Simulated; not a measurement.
**Relaxing SbAs in the wurtzite type**

First guess:

```yaml
crystal:
  lattice:
    - [4.39025, 0.00000, 0.00000]
    - [-2.19513, 3.80207, 0.00000]
    - [0.00000, 0.00000, 7.15611]
  atoms:
    - { symbol: Sb, position: [0.33333, 0.66667, 0.00000] }
    - { symbol: Sb, position: [0.66667, 0.33333, 0.50000] }
    - { symbol: As, position: [0.33333, 0.66667, 0.37600] }
    - { symbol: As, position: [0.66667, 0.33333, 0.87600] }
```

The calculation used DFT, PBE, PAW with the program's default frozen-core files, scalar-relativistic.

Cell and atoms relax within the symmetry of the start on a 10×10×5 k mesh with 0.05 eV Fermi–Dirac smearing.

The start is built from a prototype, known or not as a phase of this compound; the cutoff is 420 eV.

Spin–orbit coupling is left out, though it moves levels of the heavy atoms by tenths of an eV or more.

Question: What is the pressure of the first guess?

Answer: 8.98 GPa.

Question: What does it relax to?

Answer: a = 4.934 Å, b = 4.934 Å, c = 6.219 Å, α = 90.00°, β = 90.00°, γ = 120.00° (conventional cell), 32.77 Å³ per atom:
```xyz
4
Lattice="4.9335 0.0000 0.0000 -2.4668 4.2726 0.0000 0.0000 0.0000 6.2186" Properties=species:S:1:pos:R:3 pbc="T T T"
Sb    0.0000    2.8484   -0.1792
Sb    2.4668    1.4242    2.9301
As    0.0000    2.8484    2.5174
As    2.4668    1.4242    5.6267
```

Question: How much energy does the relaxation release?

Answer: 201 meV/atom.

Timing: the run behind this (4 atoms in its input) took 3 min of wall time on one thread (processor not recorded). The program was a development build.
